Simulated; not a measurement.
## CsCl-type ErTe

The computed numbers are results of PBE, scalar-relativistic (collinear spin) in a plane-wave PAW code at 420 eV, Γ-centred 10×10×10 mesh, 0.05 eV Gaussian smearing; PAW files: the program's generated set soft_2.

```yaml
crystal:
  lattice:
    - [3.86181, 0.00000, 0.00000]
    - [0.00000, 3.86181, 0.00000]
    - [0.00000, 0.00000, 3.86181]
  atoms:
    - { symbol: Er, position: [0.00000, 0.00000, 0.00000] }
    - { symbol: Te, position: [0.50000, 0.50000, 0.50000] }
```

This is a trial structure; measured cells of the compound in the Crystallography Open Database are in space group Fm-3m (rock salt).

Magnetic state: ferromagnetic, site spin moments Er 2.35 μB.

**Question.** Which orbitals carry the states at the Fermi level, and how many states are there?

**Answer.** Within 0.1 eV of it: Er 4f 91 % (shares among the projected shells; no valence p shell of Er is among them). The Fermi level sits on a steep edge: the density of states is 2.0, 16.9 and 10.3 states/eV per cell at −0.1, 0 and +0.1 eV.

Density of states (tetrahedra, averaged over 0.5 eV; states/eV per cell of 2 atoms; energy in eV from the Fermi level; projections on Löwdin-orthogonalised atomic orbitals, summed over sites):

```csv
E,total,Er 4f down,Er 4f up,Te 5p,Er 5d up,Er 5d down
-6.10,0.1,0.0,0.0,0.0,0.0,0.0
-5.60,0.5,0.0,0.0,0.3,0.1,0.1
-5.10,1.0,0.0,0.0,0.6,0.1,0.1
-4.60,2.2,0.0,0.0,1.5,0.2,0.2
-4.10,1.6,0.0,0.0,1.1,0.2,0.2
-3.60,1.4,0.0,0.2,0.9,0.1,0.1
-3.10,3.1,0.0,1.9,0.9,0.1,0.1
-2.60,5.2,0.0,4.0,0.8,0.1,0.1
-2.10,9.1,0.1,7.5,1.2,0.1,0.2
-1.60,1.6,0.1,0.3,0.9,0.2,0.1
-1.10,6.4,6.1,0.0,0.2,0.0,0.0
-0.60,2.1,1.8,0.0,0.1,0.1,0.1
-0.10,6.1,5.4,0.0,0.1,0.2,0.3
0.40,2.4,0.5,0.0,0.1,0.9,0.7
0.90,1.2,0.0,0.0,0.1,0.4,0.5
1.40,0.7,0.0,0.0,0.0,0.3,0.2
1.90,2.9,0.0,0.0,0.1,1.1,0.8
2.40,2.7,0.0,0.0,0.1,0.8,1.0
2.90,1.5,0.0,0.0,0.1,0.5,0.6
3.40,1.5,0.0,0.0,0.2,0.6,0.5
3.90,1.9,0.0,0.0,0.3,0.6,0.6
4.40,2.6,0.0,0.0,0.5,0.8,0.8
4.90,3.1,0.0,0.0,0.6,0.8,0.7
5.40,2.9,0.0,0.0,0.5,0.6,0.9
5.90,0.9,0.0,0.0,0.1,0.1,0.2
```

Without a U the open 4f shell is pinned at the Fermi level, an artefact: in the real crystal it splits into occupied and empty levels away from it, and its large orbital moment is missing here. Scalar-relativistic only: spin–orbit splittings of the heavy atoms' levels are missing. The run wasn't fully tested for a lower electronic state. The order of the orbitals lowers the symmetry, along an axis that is one of several equivalent ones. Site moments are of spin, integrated over atomic spheres. The run holds 0.7 f electrons more on Er than the trivalent ion has, so it is between trivalent and divalent here. In such compounds it is trivalent as a rule, so this state is likely an artefact, and the extra f charge swells the ion. Only parallel moments were tried, so the real magnetic order may be another.

The open shells may stand above their lowest state, and forces and pressures are less sure for it.

The run behind this (2 atoms in its input, 3 SCF iterations) needed 36 s of wall time on 2 threads of Arm Neoverse N1, with a peak memory of 0.56 GiB. Launch command: `dft run input.yaml --threads 2 --pin off --max-ram 2662MiB --backend cpu --events-out ev --progress --plain --runs-dir out`. The host was shared with other jobs. The program was a development build.
